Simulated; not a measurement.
Steps from a short run of molecular dynamics on a 1×1×1 supercell (4 atoms) of CdHgTe₂ (ordering on zincblende), relaxed with r2SCAN; forces from PBEsol in a PAW code, 4×4×4 mesh, Fermi-Dirac smearing of 0.069 eV, Langevin thermostat and barostat (NPT), set at 800 K. Spin polarisation is off, nuclei are classical, and the run is far too short for thermal averages. The structure comes from a prototype and may be hypothetical.

Problem. At 30 fs the positions in Å are
```
cell (Å): 2.323 1.341 7.569; -2.323 1.341 7.569; 0.000 -2.682 7.569
Cd   2.303   1.473   7.625
Hg   0.001  -0.063  11.377
Te  -0.018  -0.021   8.494
Te  -0.054  -0.058  19.870
```
What are the forces, and how far does the free energy (smearing included) lie above that of step 0, with the atoms on their sites?

Solution. 18.0 meV an atom; forces in eV/Å:
```
cell (Å), as above: 2.323 1.341 7.569; -2.323 1.341 7.569; 0.000 -2.682 7.569
Cd  -0.001  -0.812  -0.333
Hg  -0.177   0.015  -0.101
Te  -0.024   0.799   0.259
Te   0.202  -0.002   0.176
```

Problem. At 42 fs the positions in Å are
```
cell (Å): 2.316 1.337 7.547; -2.316 1.337 7.547; 0.000 -2.675 7.547
Cd   2.278   1.504   7.614
Hg  -0.002  -0.094  11.344
Te  -0.019  -0.008   8.473
Te  -0.070  -0.072  19.815
```
What are the forces, and how far does the free energy (smearing included) lie above that of step 0, with the atoms on their sites?

Solution. 23.9 meV an atom; forces in eV/Å:
```
cell (Å), as above: 2.316 1.337 7.547; -2.316 1.337 7.547; 0.000 -2.675 7.547
Cd   0.044  -1.000  -0.416
Hg  -0.243   0.071  -0.099
Te  -0.078   0.978   0.297
Te   0.277  -0.050   0.218
```

Problem. At 48 fs the positions in Å are
```
cell (Å): 2.312 1.335 7.534; -2.312 1.335 7.534; 0.000 -2.670 7.534
Cd   2.268   1.505   7.606
Hg  -0.002  -0.113  11.326
Te  -0.021   0.011   8.459
Te  -0.084  -0.083  19.781
```
What are the forces, and how far does the free energy (smearing included) lie above that of step 0, with the atoms on their sites?

Solution. 22.0 meV an atom; forces in eV/Å:
```
cell (Å), as above: 2.312 1.335 7.534; -2.312 1.335 7.534; 0.000 -2.670 7.534
Cd   0.059  -0.914  -0.419
Hg  -0.306   0.105  -0.111
Te  -0.101   0.882   0.284
Te   0.348  -0.073   0.246
```

Problem. At 84 fs the positions in Å are
```
cell (Å): 2.290 1.322 7.462; -2.290 1.322 7.462; 0.000 -2.645 7.462
Cd   2.228   1.451   7.591
Hg  -0.031  -0.182  11.217
Te   0.028   0.132   8.427
Te  -0.083  -0.185  19.594
```
What are the forces, and how far does the free energy (smearing included) lie above that of step 0, with the atoms on their sites?

Solution. 19.0 meV an atom; forces in eV/Å:
```
cell (Å), as above: 2.290 1.322 7.462; -2.290 1.322 7.462; 0.000 -2.645 7.462
Cd   0.490   0.069  -0.526
Hg  -0.212  -0.079   0.037
Te  -0.546  -0.192   0.036
Te   0.268   0.202   0.453
```

Problem. At 96 fs the positions in Å are
```
cell (Å): 2.281 1.317 7.432; -2.281 1.317 7.432; 0.000 -2.634 7.432
Cd   2.206   1.426   7.569
Hg  -0.060  -0.186  11.173
Te   0.031   0.147   8.415
Te  -0.062  -0.227  19.522
```
What are the forces, and how far does the free energy (smearing included) lie above that of step 0, with the atoms on their sites?

Solution. 28.0 meV an atom; forces in eV/Å:
```
cell (Å), as above: 2.281 1.317 7.432; -2.281 1.317 7.432; 0.000 -2.634 7.432
Cd   0.646   0.263  -0.566
Hg  -0.032  -0.295   0.118
Te  -0.679  -0.404  -0.057
Te   0.065   0.435   0.505
```

Problem. At 114 fs the positions in Å are
```
cell (Å): 2.281 1.317 7.430; -2.281 1.317 7.430; 0.000 -2.633 7.430
Cd   2.195   1.411   7.603
Hg  -0.094  -0.185  11.158
Te   0.011   0.146   8.436
Te  -0.065  -0.275  19.517
```
What are the forces, and how far does the free energy (smearing included) lie above that of step 0, with the atoms on their sites?

Solution. 41.8 meV an atom; forces in eV/Å:
```
cell (Å), as above: 2.281 1.317 7.430; -2.281 1.317 7.430; 0.000 -2.633 7.430
Cd   0.627   0.309  -0.670
Hg   0.044  -0.564   0.282
Te  -0.637  -0.469  -0.242
Te  -0.034   0.725   0.630
```

Cost: the PBEsol dynamics run behind this (4 atoms in its input) took 2.9 min of wall time on 4 threads of Arm Neoverse V1, with a peak memory of 0.69 GiB. The command was `dft run input.yaml --threads 4 --pin off --max-ram 3686MiB --backend cpu --events-out ev --progress --plain --runs-dir out`. The host was shared with other jobs. The program was a development build.
